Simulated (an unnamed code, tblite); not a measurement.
GaBSb₂: GFN2-xTB, run from Python

These are simulated results from tblite 0.8.0, not measurements. The cell was built from a prototype and was relaxed with r2SCAN in plane waves (unnamed code). It may be hypothetical. All runs are without spin polarisation.

Space group I-42d (No. 122), tetragonal; conventional cell a = 5.728 Å, c = 11.163 Å, 22.89 Å³ an atom. B has 4 Sb at 2.31 Å; Sb has 2 B at 2.31 Å and 2 Ga at 2.63 Å; Ga has 4 Sb at 2.63 Å.

tblite solves periodic systems at the zone centre alone, so the script builds a cluster of 2×2×1 conventional cells (64 atoms), which folds in a coarse mesh of k points.

run.py reads:

```python
import json
from ase import Atoms
from ase.build import make_supercell
from ase.units import Bohr, GPa, Hartree
from tblite.interface import Calculator

atoms = Atoms(['B', 'Sb', 'B', 'Sb', 'Ga', 'Sb', 'Ga', 'Sb'],
              cell=[[-2.8641198, 2.8641198, 5.58145335], [2.8641198, -2.8641198, 5.58145335], [2.8641198, 2.8641198, -5.58145335]],
              scaled_positions=[[0.0, 0.0, 0.0], [0.375, 0.327407736, 0.452407736], [0.75, 0.25, 0.5], [0.077407736, 0.625, -0.047592264], [0.5, 0.5, 0.0], [0.875, 0.922592264, 0.547592264], [0.25, 0.75, 0.5], [0.672592264, 0.125, 0.047592264]],
              pbc=True)
cluster = make_supercell(atoms, [[0, 2, 2], [2, 0, 2], [1, 1, 0]])
calc = Calculator('GFN2-xTB', cluster.numbers, cluster.positions / Bohr, lattice=cluster.cell[:] / Bohr, periodic=cluster.pbc)
calc.set('temperature', 0.02 / Hartree)
calc.set('max-iter', 150)
res = calc.singlepoint()
levels = res.get('orbital-energies') * Hartree
nv = round(res.get('orbital-occupations').sum() / 2)
cells = len(cluster) // len(atoms)
out = {'energy_per_cell': res.get('energy') * Hartree / cells, 'homo': levels[nv - 1], 'lumo': levels[nv],
       'stress': (-res.get('virial') * Hartree / cluster.get_volume() / GPa).tolist(), 'charges': res.get('charges')[:len(atoms)].tolist(), 'electrons': 2 * nv / cells}
json.dump(out, open('results.json', 'w'))
for key, value in out.items():
    print(key, value)
```

Command: `python run.py`.

Output:

```
------------------------------------------------------------
  cycle        total energy    energy error   density error
------------------------------------------------------------
      1     -108.5816288663  -1.0895286E+02   4.9836858E-01
      2     -105.7375102985   2.8441186E+00   2.6302749E-01
      3     -96.61531469799   9.1221956E+00   6.8846473E-01
      4     -104.2599369957  -7.6446223E+00   6.5978671E-01
      5     -104.7801974665  -5.2026047E-01   6.4495709E-01
      6     -106.2692289800  -1.4890315E+00   2.9372228E-01
      7     -109.7694457408  -3.5002168E+00   1.2041095E-01
      8     -108.5992631093   1.1701826E+00   2.7859595E-01
      9     -108.0156135267   5.8364958E-01   3.3019042E-01
     10     -107.8629263335   1.5268719E-01   3.3356619E-01
     11     -109.7852155448  -1.9222892E+00   7.1782512E-02
     12     -109.9683084639  -1.8309292E-01   4.5915925E-02
     13     -109.9677387931   5.6967081E-04   3.6673109E-02
     14     -110.0093074178  -4.1568625E-02   4.3864898E-02
     15     -110.0138831030  -4.5756851E-03   5.5161827E-02
     16     -110.0199322836  -6.0491806E-03   3.6936269E-02
     17     -110.0212681931  -1.3359095E-03   3.4860572E-02
     18     -110.0232957053  -2.0275122E-03   1.9135212E-02
     19     -110.0237594220  -4.6371667E-04   1.8460590E-02
     20     -110.0232319316   5.2749037E-04   1.5883037E-02
     21     -110.0239502287  -7.1829701E-04   1.5707699E-02
     22     -110.0247026200  -7.5239131E-04   1.5103457E-02
     23     -110.0247730901  -7.0470114E-05   1.4317832E-02
     24     -110.0247938287  -2.0738648E-05   1.5476895E-02
     25     -110.0248616535  -6.7824771E-05   1.2200193E-02
     26     -110.0249200007  -5.8347248E-05   1.1657413E-02
     27     -110.0249601495  -4.0148774E-05   9.2946762E-03
     28     -110.0250577809  -9.7631378E-05   6.5336937E-03
     29     -110.0250725902  -1.4809282E-05   6.2251580E-03
     30     -110.0250794214  -6.8311736E-06   5.2943830E-03
     31     -110.0251206936  -4.1272264E-05   4.1800133E-03
     32     -110.0251310141  -1.0320453E-05   3.7689816E-03
     33     -110.0251211652   9.8488808E-06   3.8277331E-03
     34     -110.0251164460   4.7192192E-06   3.0252623E-03
     35     -110.0251275251  -1.1079110E-05   2.7849965E-03
     36     -110.0251255188   2.0062519E-06   2.8126163E-03
     37     -110.0251518540  -2.6335198E-05   2.1447942E-03
     38     -110.0251510057   8.4829705E-07   2.1806672E-03
     39     -110.0251579483  -6.9425683E-06   1.9421240E-03
     40     -110.0251598448  -1.8965344E-06   1.6871949E-03
     41     -110.0251608127  -9.6790048E-07   1.4470495E-03
     42     -110.0251606892   1.2352041E-07   1.4653531E-03
     43     -110.0251615310  -8.4181211E-07   1.2923272E-03
     44     -110.0251623491  -8.1807701E-07   8.9597199E-04
     45     -110.0251628087  -4.5964080E-07   8.1742303E-04
     46     -110.0251629237  -1.1496883E-07   7.9162670E-04
     47     -110.0251631594  -2.3565973E-07   6.1392052E-04
     48     -110.0251636114  -4.5201304E-07   5.5881050E-04
     49     -110.0251635966   1.4793869E-08   5.5583721E-04
     50     -110.0251637281  -1.3155042E-07   4.5679051E-04
     51     -110.0251639058  -1.7765517E-07   3.5669946E-04
     52     -110.0251638214   8.4373127E-08   3.6517839E-04
     53     -110.0251639364  -1.1498267E-07   2.2688801E-04
     54     -110.0251640109  -7.4496697E-08   1.8929303E-04
     55     -110.0251640028   8.1071931E-09   1.8954261E-04
     56     -110.0251639309   7.1895471E-08   1.9792493E-04
     57     -110.0251639807  -4.9781022E-08   1.8622112E-04
     58     -110.0251639544   2.6297585E-08   1.9214660E-04
     59     -110.0251637151   2.3927186E-07   1.9311993E-04
     60     -110.0251640180  -3.0287099E-07   1.4515061E-04
     61     -110.0251639365   8.1451802E-08   1.5519364E-04
     62     -110.0251639363   2.3321434E-10   1.5106935E-04
     63     -110.0251641494  -2.1309192E-07   1.1037707E-04
     64     -110.0251641429   6.4653563E-09   1.1116364E-04
     65     -110.0251641444  -1.4935182E-09   1.0836497E-04
     66     -110.0251642053  -6.0887913E-08   9.1783769E-05
     67     -110.0251642314  -2.6096671E-08   8.4434599E-05
     68     -110.0251642247   6.6821002E-09   8.9419376E-05
     69     -110.0251642353  -1.0576031E-08   8.4309234E-05
     70     -110.0251642559  -2.0568010E-08   6.5616054E-05
     71     -110.0251642612  -5.2882569E-09   6.5006938E-05
     72     -110.0251642654  -4.2213486E-09   5.6681747E-05
     73     -110.0251642762  -1.0780539E-08   4.6951698E-05
     74     -110.0251642779  -1.7562343E-09   4.5256787E-05
     75     -110.0251642841  -6.2102430E-09   4.0024418E-05
     76     -110.0251642841   4.2234660E-11   3.6602271E-05
     77     -110.0251642827   1.4272530E-09   3.6636821E-05
     78     -110.0251642739   8.7728438E-09   4.8758875E-05
     79     -110.0251642731   7.8321705E-10   5.2319943E-05
     80     -110.0251642748  -1.7459598E-09   5.1186506E-05
     81     -110.0251642558   1.9083956E-08   7.1712460E-05
     82     -110.0251642609  -5.0990394E-09   7.1255010E-05
     83     -110.0251642670  -6.1900778E-09   6.6682275E-05
     84     -110.0251642545   1.2553102E-08   8.0123251E-05
     85     -110.0251642678  -1.3352775E-08   6.2209460E-05
     86     -110.0251642867  -1.8821567E-08   3.8333336E-05
     87     -110.0251642846   2.0347670E-09   3.5845710E-05
     88     -110.0251642925  -7.8254772E-09   2.5858550E-05
     89     -110.0251642937  -1.2714167E-09   2.9850244E-05
     90     -110.0251642931   5.9182526E-10   3.0825058E-05
     91     -110.0251642905   2.6475959E-09   3.5265813E-05
     92     -110.0251642741   1.6373122E-08   5.4287843E-05
     93     -110.0251642813  -7.1503479E-09   4.6956648E-05
     94     -110.0251642806   6.7613826E-10   4.8527119E-05
     95     -110.0251642867  -6.0879302E-09   4.4919993E-05
     96     -110.0251642904  -3.7083652E-09   3.9836511E-05
     97     -110.0251642906  -2.4199664E-10   3.9409333E-05
     98     -110.0251642952  -4.5883013E-09   3.1130764E-05
     99     -110.0251643003  -5.0398796E-09   2.1669720E-05
    100     -110.0251642996   6.4045480E-10   2.2890738E-05
    101     -110.0251642988   8.1550411E-10   2.0821450E-05
    102     -110.0251643016  -2.8090597E-09   1.5118573E-05
------------------------------------------------------------

energy_per_cell -374.2421522757055
homo -7.4663808485686785
lumo -5.76171926793145
stress [[5.691992490336327, 1.4597232744479312e-07, 1.2924080097839735e-06], [1.4597232754918136e-07, 5.692006740457289, 3.556923492725095e-06], [1.2924080094226388e-06, 3.5569234931337984e-06, 3.0434837108789097]]
charges [0.07235087486137015, 0.05380257277529665, 0.0723540006305452, 0.053755283186939895, -0.17991846329665873, 0.05380854311654959, -0.17990794826038548, 0.05378131315222709]
electrons 32.0
```

The cycle table is in hartree for the whole cluster, and the lines after it are in eV (the energy for one cell). The printed stress is in GPa and positive in compression, and the pressure is its mean diagonal.

GFN2-xTB gives a gap of 1.70 eV. On the same cell, plane-wave PBE (unnamed code, 6×6×6 k points and the special points) gives a gap of 0.39 eV and r2SCAN a gap of 0.56 eV; on shared hosts these took about 39 and 77 core-seconds on the 8-atom cell. Spin-orbit coupling, left out in all these runs, can cut or reorder the gap by tenths of an eV, up to about 1 eV with Pb or Bi. xTB was fitted to molecules, so gaps, charges and pressures of solids can be far off, and the gap also depends on the size of the cluster.

The pressure on this cell is 4.8 GPa (positive in compression).

xTB was fitted mostly to molecules, and a small cluster samples few k points, so gaps, pressures and kinks along a curve can be far from a solid's.

Spin-orbit coupling is left out, which matters wherever the heavy atoms make up the band edges.
